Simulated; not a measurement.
## What DFT gives for BeBiN2

```
Bi Be N
1.0
     3.44899    3.38539    0.00000
     3.44899   -3.38539    0.00000
     3.35646    0.00000   -4.34369
Bi Be N
2 2 4
Direct
  0.11660 0.88340 0.75000
  0.88340 0.11660 0.25000
  0.62550 0.37450 0.75000
  0.37450 0.62550 0.25000
  0.71510 0.86450 0.74920
  0.13550 0.28490 0.75080
  0.28490 0.13550 0.25080
  0.86450 0.71510 0.24920
```

Single point with r2SCAN, no spin polarisation. Cutoff 500 eV, PAW datasets, 5×5×5 Γ-centred k mesh, gaussian filling (width 0.0551 eV).

(1) Is the cell too large or too small?

(2) How is the charge shared?

(3) Where is the largest force?

(4) What happens at the Fermi level?

(5) Describe some of the short contacts.

(6) Is it stable against the elements?

Origin: a known structure type with other elements, at an estimated volume, so it need not be a known compound. Caveats: many states at the Fermi level without spin polarisation, so a magnetic state may lie lower; atoms or cell far from equilibrium.

Answers

(1) The pressure is 15.2 GPa (compression positive), so with the atoms held at these fractions the cell would first expand; the forces are large, so a full relaxation may end otherwise. The principal stresses 3.2, 15.3, 27.1 GPa differ, so its shape would change too.

(2) Bader charges in e: Be +1.66, Bi +1.83, N -1.74. In the mean Bi gives up most and N takes most.

(3) The largest is on N5 (and as large on other atoms): 6.49 eV/Å, components (-4.43, -3.47, -3.24). It makes 150° with the line to a nearest neighbour, Bi1 at 1.95 Å, pointing away from it.

(4) It is a metal, with about 2.9 states/eV a cell as the mean within 0.25 eV of the Fermi level, mostly N p (61 %), Bi p (16 %) and Bi s (14 %).

(5) Bi–N at 1.95 Å: least valence density 1.05 e/Å³ and ELF 0.40 there. Both are smooth PAW fields, read partly inside the augmentation spheres.

(6) 1.30 eV an atom against the elements' usual phases (free molecules for gases, crystals otherwise, with no correction for O₂ or N₂), so at this geometry it isn't bound against them. Relaxing would lower it.

Timing: the run behind this (8 atoms in its input) took 2.9 min of wall time on one thread (processor not recorded). Launch command: `dft run input.yaml --threads 1 --pin off --max-ram 2560MiB --backend cpu --events-out ev --progress --plain --runs-dir out`. The program was a development build.
